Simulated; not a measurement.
Level of theory: DFT PBE, scalar-relativistic, plane waves, PAW. Settings: cutoff 420 eV, Γ-centred meshes spaced at most about 0.3 Å⁻¹, and about 0.25 Å⁻¹ or finer for metals (2π included), Gaussian smearing. No spin polarisation.

Temperature and zero-point effects are left out.

Two forms of HfZr3Te8 were relaxed alike.

A.

```
CELL_PARAMETERS angstrom
7.93995 0.00000 0.00000
-3.96998 6.87620 0.00000
0.00000 0.00000 7.09500
ATOMIC_POSITIONS crystal
Zr 0.00000 0.50000 0.00000
Zr 0.50000 0.00000 0.00000
Zr 0.50000 0.50000 0.00000
Hf 0.00000 0.00000 0.00000
Te 0.16566 0.33132 0.25289
Te 0.16566 0.83434 0.25289
Te 0.66667 0.33333 0.25406
Te 0.66868 0.83434 0.25289
Te 0.33132 0.16566 0.74711
Te 0.33333 0.66667 0.74594
Te 0.83434 0.16566 0.74711
Te 0.83434 0.66868 0.74711
```

B.

```
CELL_PARAMETERS angstrom
3.97172 0.00000 0.00000
-1.98586 3.43961 0.00000
0.00000 0.00000 28.34628
ATOMIC_POSITIONS crystal
Zr 0.00000 0.00000 0.75127
Zr 0.00000 0.00000 0.00000
Zr 0.00000 0.00000 0.24873
Hf 0.00000 0.00000 0.50000
Te 0.33333 0.66667 0.81480
Te 0.33333 0.66667 0.06356
Te 0.33333 0.66667 0.31233
Te 0.33333 0.66667 0.56259
Te 0.66667 0.33333 0.93644
Te 0.66667 0.33333 0.18520
Te 0.66667 0.33333 0.43740
Te 0.66667 0.33333 0.68767
```

Question: Which placement of the atoms is lower in energy, and by how much?

Answer: They are level within the accuracy (under 1 meV/atom apart). The two share one framework of sites and differ in which element sits where. A has Zr and Hf ordered on cadmium iodide sites, space group P-3m1 (No. 164), 32.3 Å³/atom and no gap on its mesh; B has Zr and Hf ordered on cadmium iodide sites, space group P-3m1 (No. 164), 32.3 Å³/atom and no gap. Counting Te atoms around Hf and Zr (those within 1.25 times the shortest such distance or 1.15 times the sum of covalent radii, 1.27 where that leaves under three), A and B both have Hf 6, Zr 6. Both come from invented guesses.

The k mesh leaves some 4 meV/atom of noise in the energy of each metallic cell. No dispersion correction is applied, so the spacing and binding between layers, chains or molecules are poorly described (P-3m1 at 32.3 Å³/atom), and this can change margins and order among such cells. These runs have no spin–orbit coupling, which can matter for Hf and Te.
